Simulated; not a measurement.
Ga2SbP, ordered on the wurtzite lattice (Cm) with 8 atoms a cell, relaxed with r2SCAN. Space group Cm (No. 8), monoclinic; conventional cell a = 15.155 Å, b = 4.085 Å, c = 7.073 Å, β = 117.4°, 24.30 Å³ an atom. Around P lie 4 Ga at 2.42–2.44 Å; around P lie 4 Ga at 2.36–2.45 Å; around Ga lie 3 P at 2.44–2.45 Å and 1 Sb at 2.65 Å; around Ga lie 2 P at 2.42–2.44 Å and 2 Sb at 2.60 Å; around Sb lie 4 Ga at 2.60–2.61 Å; around Sb lie 4 Ga at 2.57–2.65 Å; around Ga lie 1 P at 2.36 Å and 3 Sb at 2.57–2.60 Å; around Ga lie 2 P at 2.42 Å and 2 Sb at 2.60–2.61 Å.

```
CELL_PARAMETERS angstrom
7.62492 -2.04226 0.01190
7.62492 2.04226 0.01190
-3.33769 0.00000 6.23638
ATOMIC_POSITIONS crystal
P 0.00433 0.00433 0.66915
P 0.74539 0.74539 0.08039
Ga 0.18542 0.18542 0.86485
Ga 0.92633 0.92633 0.28152
Sb 0.49590 0.49590 0.16785
Sb 0.25548 0.25548 0.58596
Ga 0.68855 0.68855 0.33778
Ga 0.44861 0.44861 0.76251
```

3 runs of the program on this cell differ in the functional (and in the settings that go with it). Levels are in eV from each run's valence top; v1 is the last filled band, c1 the first empty one.

Run A, mean stress +0.3 GPa (compression positive):
```
point     v2     v1    c1    c2
    Γ  -0.11   0.00  0.74  0.92
    C  -2.43  -2.02  2.34  2.59
   Y₂  -0.81  -0.40  1.07  1.63
```

Run B, mean stress 0.0 GPa (compression positive):
```
point     v2     v1    c1    c2
    Γ  -0.13   0.00  0.38  0.55
    C  -2.36  -1.98  1.93  2.19
   Y₂  -0.78  -0.39  0.67  1.22
```

Run C, mean stress +2.1 GPa (compression positive):
```
point     v2     v1    c1    c2
    Γ  -0.14   0.00  0.05  0.27
    C  -2.27  -1.91  1.70  1.91
   Y₂  -0.74  -0.37  0.44  0.92
```

**Question.** Match the runs to PBE, r2SCAN, HSE06.

**Answer.** A is HSE06, B is r2SCAN, C is PBE. In order of the gap: PBE 0.05, r2SCAN 0.38, HSE06 0.74 eV.

All values are calculated for a non-magnetic cell, which may be hypothetical.

Spin-orbit coupling is left out, which matters wherever the heavy atoms make up the band edges.

The stress of a hybrid is loosely converged in these runs.

Gaps or overlaps of about a tenth of an eV are at the limit of these meshes: between the points read a gap can be smaller or closed.

The meshes of the hybrids are coarse, so their gaps aren't converged to the digits shown.

Wall time of the runs with 8 atoms in the input: PBE band structure, 25 s; r2SCAN single point, 31 s; PBE relaxation, 89 s; r2SCAN relaxation, 2.4 min; HSE06 single point, 3.2 min. They ran on 4 threads of Arm Neoverse V2. Launch command: `dft run input.yaml --threads 4 --pin off --max-ram 6451MiB --backend cpu --events-out ev --progress --plain --runs-dir out`. This isn't a like-for-like benchmark. The hosts were shared with other jobs. The program was a development build.
